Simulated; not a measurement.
BeBr₂ built on the fluorite prototype, relaxed with r2SCAN: the symmetry is Fm-3m (No. 225, cubic); conventional cell a = 6.477 Å, 22.64 Å³ an atom. Be has 8 Br at 2.80 Å; Br has 4 Be at 2.80 Å. One-shot G0W0@PBE on a 4×4×4 mesh (contour deformation, no spin-orbit coupling), from a PBE gap of 0.234 eV over the mesh points (the G0W0 gap is indirect on the mesh); the number N of bands summed and the screening cutoff rise together. Spin-unpolarised throughout. Whether this structure exists isn't addressed.

| N | cutoff (eV) | 1000/N | G0W0 gap (eV) |
| --- | --- | --- | --- |
| 118 | 80 | 8.475 | 0.961 |
| 263 | 140 | 3.802 | 1.174 |

**Lay a straight line in 1000/N through these rows.** The slope is -0.0456 eV per unit of 1000/N and the intercept 1.347 eV.

**Predict the gap at N = 477 (210 eV).** 1.347 + (-0.0456) × 2.096 = 1.251 eV; the run gives 1.268 eV, +0.017 eV from the line.

**With that run's result added, what limit do the last two rows suggest?** Their slope is (1.268 − 1.174)/(2.096 − 3.802) = -0.0551, which meets 1/N = 0 at 1.38 eV, against 1.347 eV from the first line. The slope steepens, so 1/N isn't yet asymptotic and the true limit probably lies higher still; the k mesh isn't extrapolated.

The runs are scalar-relativistic, without spin-orbit coupling.

Cost: 3 timed runs behind this (inputs of 3 atoms) needed 7.1 s to 2.2 min of wall time each, on 2 threads of Arm Neoverse V1. Launch command: `dft run input.yaml --threads 2 --pin off --max-ram 3686MiB --backend cpu --events-out ev --progress --plain --runs-dir out`. The hosts were shared, so the times are rough. The program was a development build.
